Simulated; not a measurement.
Kick test of a cell of Li2O

It comes from a database structure that was distorted and then relaxed.

These are results of DFT PBE, scalar-relativistic, plane waves, PAW, not measurements. Cutoff 420 eV; k points 8×8×8 on the computed 3-atom cell (Γ-centred); Gaussian smearing, width 0.02 eV; no spin polarisation.

The cell below (3 atoms, space group Fm-3m (No. 225)) is relaxed within its symmetry.

```xyz
3
Lattice="0.0000 2.3128 2.3128 2.3128 0.0000 2.3128 2.3128 2.3128 0.0000" Properties=species:S:1:pos:R:3 pbc="T T T"
Li    1.1564    1.1564    1.1564
Li    3.4691    3.4691    3.4691
O     2.3128    2.3128    2.3128
```

For the test a repeat of it with 6 atoms (edges 3.27, 3.27, 5.67 Å) was strained at random (σ = 1.5 % a component), the atoms were moved at random (σ = 0.10 Å), and all was relaxed again on a coarse 6×6×6 mesh (in the run’s order of axes) with 0.10 eV smearing, with no symmetry imposed.

Question: Does it come back?

Answer: It returns, within 1 meV/atom of the unmoved cell on that mesh and with the same symmetry when read at 0.1 Å (C2 at 0.01 Å, so small strains and shifts remain). So it is stable against the distortions that fit this cell and that this random move excites. Modes that don't fit the cell aren't tested.

Wall times, where recorded: PBE single point (6 atoms), 2.8 s; PBE cell relaxation (2 runs, 3 to 6 atoms), 3.2 to 73 s each. They ran on one thread of Intel Xeon at 2.5 GHz (Skylake/Cascade Lake). The times give a sense of scale, and aren't a controlled comparison. The hosts were shared, so the times are rough. The program was a development build.
